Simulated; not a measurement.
A trial cell of Zr₂Si₄GePd, before relaxation:

Space group P4/mmm (No. 123). a = 3.900 Å, b = 3.900 Å, c = 8.050 Å, α = 90.00°, β = 90.00°, γ = 90.00°
```tsv
atom	site	symmetry	x	y	z
Zr	1d	4/mmm	0.5000	0.5000	0.5000
Zr	1a	4/mmm	0.0000	0.0000	0.0000
Si	4i	2mm.	0.0000	0.5000	0.7500
Ge	1b	4/mmm	0.0000	0.0000	0.5000
Pd	1c	4/mmm	0.5000	0.5000	0.0000
```

Theory: DFT PBE, scalar-relativistic, plane waves, PAW. Cutoff 420 eV, Gaussian smearing, Γ-centred meshes. Cell and atoms relax first on a coarse mesh, the cell is then made exact in the group found at 0.06 to 0.08 Å, and last on a converged mesh; the steps can't lower the symmetry of their start. No spin polarisation.

A guess keeps its type if space group and coordination stay and the shape of the cell changes little (axis ratios within about 15 %, angles within 6°); the volume may change.

Problem. Does it keep its structure type, or change into something else?

Solution. It keeps its type. The symmetry stays P4/mmm (No. 123). The volume per atom grows by 8.4 %, from 15.3 to 16.6 Å³. The shortest distance goes from 2.76 Å (Zr–Ge, Zr–Pd and Si–Si) to 2.74 Å (Zr–Ge, Zr–Pd and Si–Si). The ratio c/a of the conventional cell changes by a factor of 1.10. Counting neighbours within 15 % of an atom's shortest distance, the start has Ge 12, Pd 12, Si 12, Zr 12 and the end Ge 12, Pd 12, Si 12, Zr 12.

The last run used an 8×8×4 mesh (in the run's order of axes) for its 8-atom cell and Gaussian smearing of 0.10 eV. Symmetry constrained the relaxation, so the result can be a saddle point. Another cell of the same search, in Pmmn, lies 107 meV/atom lower, so this cell isn't the stable form at this level.

Wall times, where recorded: PBE single point (8 atoms), 13 s on one thread; PBE cell relaxation (3 runs, 8 to 16 atoms), 22 s to 2 min each on 1 to 4 threads. They ran on Intel Xeon Platinum 8259CL (Skylake/Cascade Lake) or Intel Xeon Platinum 8488C (Sapphire Rapids). Launch command of the longest: `dft run input.yaml --threads 4 --pin off --max-ram 10240MiB --backend cpu --events-out ev --progress --plain --runs-dir out`. This isn't a like-for-like benchmark. The hosts were shared, and the program was a development build.
